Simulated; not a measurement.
Start of a relaxation of Si4C:

```cif
data_structure
_symmetry_space_group_name_H-M 'C2/m'
_symmetry_Int_Tables_number 12
_cell_length_a 5.1354
_cell_length_b 3.6329
_cell_length_c 4.1273
_cell_angle_alpha 90.000
_cell_angle_beta 108.857
_cell_angle_gamma 90.000
_cell_volume 72.87
loop_
_atom_site_label
_atom_site_type_symbol
_atom_site_symmetry_multiplicity
_atom_site_Wyckoff_symbol
_atom_site_fract_x
_atom_site_fract_y
_atom_site_fract_z
_atom_site_occupancy
Si1 Si 4 i 0.65750 0.50000 0.65500 1
Si2 Si 4 i 0.16370 0.50000 0.67500 1
C1 C 2 b 0.00000 0.50000 0.00000 1
```

Level of theory: DFT PBE, scalar-relativistic, plane waves, PAW. Cutoff 420 eV, Gaussian smearing, Γ-centred meshes. Cell and atoms relax first on a coarse mesh and then on a finer one. In between, the cell is made exact in the group found at 0.06 Å. In metals the finer mesh still leaves noise of several meV/atom or more. The steps can't lower the symmetry of their start. No spin polarisation in the relaxation; trial moments died out in a coarse test.

A guess keeps its type if space group and coordination stay and the shape of the cell changes little (axis ratios within about 15 %, angles within 6°); the volume may change.

Q: Will the relaxed cell still be of the starting type?

A: It doesn't keep its type. The symmetry stays C2/m (No. 12). The volume per atom grows by 86.5 %, from 7.3 to 13.6 Å³. The shortest distance goes from 1.71 Å (Si–Si) to 1.89 Å (Si–C). Counting neighbours within 15 % of an atom's shortest distance, the start has C 4, Si 5 and the end C 4, Si 1. In detail, at the end Si on its first site is surrounded by 1 C at 1.89 Å and 5 Si at 2.50–2.68 Å; Si on its second site is surrounded by 1 C at 2.01 Å and 6 Si at 2.50–2.68 Å; C has 2 Si at 1.89 Å and 2 Si at 2.01 Å.

```xyz
5
Lattice="2.5323 -2.5200 0.0000 2.5323 2.5200 0.0000 -1.1076 0.0000 5.3248" Properties=species:S:1:pos:R:3 pbc="T T T"
Si    0.0863    0.0000    3.9864
Si    3.8707    0.0000    1.3384
Si    2.6634    0.0000    3.7363
Si    1.2936    0.0000    1.5884
C     2.5323    0.0000    0.0000
```

The zero of energy is the elements' standard structures at the same level; no fitted shifts are applied.

Q: At what energy does it end?

A: +0.67 eV/atom. The separate elements lie lower, so it is unstable against them.

The last run used a 10×10×8 mesh (in the run's order of axes) for its 5-atom cell and Gaussian smearing of 0.10 eV. The reference form of C is held partly by dispersion forces, which this level lacks. A structure relaxed within its symmetry needn't be a true minimum.

Wall time of the runs with 5 atoms in the input, where recorded: PBE single point (3 runs), 2.2 to 12 s each; PBE cell relaxation (2 runs), 60 s to 2 min each. They ran on one thread of Arm Neoverse V1. Launch command: `dft run input.yaml --threads 1 --pin off --max-ram 2560MiB --backend cpu --events-out ev --progress --plain --runs-dir out`. This isn't a like-for-like benchmark. The hosts were shared, and the program was a development build.
